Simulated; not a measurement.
An input:

```yaml
crystal:
  lattice:
    - [0.0, 3.5318301647, 3.5318301647]
    - [3.5318301647, 0.0, 3.5318301647]
    - [3.5318301647, 3.5318301647, 0.0]
  atoms:
    - { symbol: Sb, position: [0.125, 0.125, 0.125] }
    - { symbol: Sb, position: [0.875, 0.875, 0.875] }
hamiltonian:
  xc: blyp
  pseudopotentials:
    kind: paw
    paw:
      Sb: "pseudopotentials/Sb.paw"
basis:
  ecutwfc: 420
  fft_grid_basis: typed
kpoints:
  mp_grid: { grid: [9, 9, 9], shift: [0, 0, 0] }
magnetization:
  spin_polarized: false
scf:
  occupations: { method: fermi_dirac, width: 0.1 }
  lower_state_search: "off"
output:
  stress: true
  write_density: true
  write_potential: true
  elf: true
  volumetric_format: npy
```

and its output:

```
Engine: dft, aarch64-unknown-linux-gnu
Pseudopotentials: kind: paw
Pseudopotential: Sb, paw, valence charge 15, recommended cutoff 420 eV (normal) 
Functional definition: BLYP
  parameter beta = 0.0042
  parameter a = 0.04918
  parameter b = 0.132
  parameter c = 0.2533
  parameter d = 0.349
  exchange = b88_x(beta = beta)
  correlation = lyp_c(a = a, b = b, c = c, d = d)
Crystal: 2 atoms, lattice volume = 88.111 Å³
Basis set: ecut = 420 eV, 1759 PW (Γ), exchange–correlation on 72×72×72 points (8 copies of the dense FFT grid, shifted against one another)
Bands: 19, of which v1, the nominal top of the filled ones, is band 15 counted from 1 (14 counted from 0)
Symmetry: 48 space group operations
Space group: Fd-3m (ITA 227), of the structure as read, at distance tolerance 4.4e-5 Å
k-points: 35 of 729
Non-local potential: Sb, projectors of the file, l = 0: 2, l = 1: 2, l = 2: 2, l = 3: 2
PAW form: soft (Blöchl's): semilocal exchange-correlation on the pseudo side does not see the compensation charge
PAW frozen core: Sb, regenerated for the run's functional, and the local potential with it (the file was generated under x = pbe(κ = 0.804, μ = 0.2195149727645171), c = pbe(β = 0.06672455060314922))
PAW one-centre angular grid: Sb, 590 points (default); XC on 64 Gauss nodes
Initial density: superposition of atomic densities (neutral atoms: chi_scale 0, normalization atom), corrected by the library's trained network
Initial wavefunctions: pseudopotential atomic-orbital guess
Functional: x = b88, c = lyp
SCF iter   1: F=—  HF=-13002.166098 eV  |F-HF|=—  |Δ(HF+E_count)|=         —  Δρ=4.50e-3  dr2=1.97e-2  ethr=1.77e-3  ⟨swp⟩=6.3  Hψ=3416  notcnv=0
SCF iter   2: F=—  HF=-13002.156888 eV  |F-HF|=—  |Δ(HF+E_count)|=   9.21e-3  Δρ=8.38e-4  dr2=1.12e-3  ethr=6.57e-5  ⟨swp⟩=1.9  Hψ=1030  notcnv=0
SCF iter   3: F=—  HF=-13002.156817 eV  |F-HF|=—  |Δ(HF+E_count)|=   7.09e-5  Δρ=1.92e-4  dr2=2.79e-5  ethr=3.75e-6  ⟨swp⟩=2.1  Hψ=910  notcnv=0
SCF iter   4: F=—  HF=-13002.156818 eV  |F-HF|=—  |Δ(HF+E_count)|=   7.21e-7  Δρ=9.50e-5  dr2=5.93e-6  ethr=9.29e-8  ⟨swp⟩=2.0  Hψ=1204  notcnv=0
iter 5 did not close the SCF: its close was put off for the readings that it lacked (scf_convergence_deferred on its scf_iter line)
SCF iter   5: F=-13002.156814 eV  HF=-13002.156814 eV  |F-HF|=5.70e-8  |Δ(HF+E_count)|=   3.62e-6  Δρ=6.41e-6  dr2=4.10e-8  ethr=1.98e-8  ⟨swp⟩=2.0  Hψ=1197  notcnv=0
SCF iter   6: F=-13002.156814 eV  HF=-13002.156814 eV  |F-HF|=1.11e-9  |Δ(HF+E_count)|=   6.29e-8  Δρ=1.38e-6  dr2=1.11e-9  ethr=1.37e-10  ⟨swp⟩=7.6  Hψ=4593  notcnv=0
SCF 1 converged in 6 iterations: F = -13002.156814 eV  dr2 = 1.11e-9
SCF converged after 6 iterations
Free energy (F): -13002.156814 eV
Harris-Foulkes:  -13002.156814 eV  (|F-HF|=1.11e-9)
Internal energy: -13002.112378 eV  (E = F + TS)
E sigma→0 (E₀):  -13002.134596 eV
Entropy (-TS):   -0.044437 eV (-22.218 meV/atom)
Fermi energy:    5.892237 eV
--- Per-component energies (eV) ---
  E_band       = -453.092062
  E_kinetic    = 413.754944
  E_local      = -3989.867423  (includes V_loc(G=0)·N_el)
  E_nonlocal   = 716.035610
  E_hartree    = 1785.958082
  E_xc         = -272.491448
  E_vxc        = -185.811668  (∫ρ·V_xc dr)
  E_paw        = -9184.573093  (= ΣΔE_a)
  E_vpaw       = -979.119209  (= ΣTr[D̂ρ^β])
  E_aug_tail   = -0.000003  (compensation charges beyond the density's cutoff)
  E_ewald      = -2470.786414
  E_core_change = -0.142634  (= ΣΔE_core)
  E_smearing   = -0.044437  (= −TS)
  E_closure    = 0.000000  (closes the sum)
  Σ components = -13002.156814   (vs F -13002.156814, Δ=0.00e0)
--- Stress (GPa, compression-positive) ---
        1.157162       0.000000      -0.000000
       -0.000000       1.157162       0.000000
        0.000000       0.000000       1.157162
  P = ⅓ Tr σ = 1.1572 GPa (11.572 kbar)
--- Band table (eV; the first three rows and the last of 35) ---
  k-point 0: bands = ["-23.1792", "-23.1792", "-23.1792", "-23.1568", "-23.1568", "-23.0850", "-23.0850", "-23.0755", "-23.0755", "-23.0755", "-5.3931", "0.2043", "4.2295", "4.2295", "4.2295", "6.4449", "6.4449", "6.4449", "10.0893"]
  k-point 1: bands = ["-23.1810", "-23.1810", "-23.1781", "-23.1544", "-23.1544", "-23.0883", "-23.0883", "-23.0766", "-23.0727", "-23.0727", "-5.3133", "-0.0884", "4.1074", "4.1074", "4.2113", "6.6226", "6.6226", "6.6623", "10.4705"]
  k-point 2: bands = ["-23.1843", "-23.1843", "-23.1751", "-23.1494", "-23.1494", "-23.0936", "-23.0936", "-23.0797", "-23.0688", "-23.0688", "-5.0846", "-0.7721", "3.8588", "3.8588", "4.0683", "6.9923", "6.9923", "7.3767", "11.2128"]
  k-point 34: bands = ["-23.1968", "-23.1952", "-23.1439", "-23.1300", "-23.1269", "-23.1175", "-23.1162", "-23.1060", "-23.0572", "-23.0557", "-3.6528", "-3.0327", "2.3518", "2.6307", "6.2289", "6.7615", "8.4277", "8.7389", "11.5201"]
```

The BLYP equation of state behind this (2 atoms in its input) took 2.3 s of wall time on 2 threads of Arm Neoverse V1. The host was shared, so the time is rough. The program was a development build.
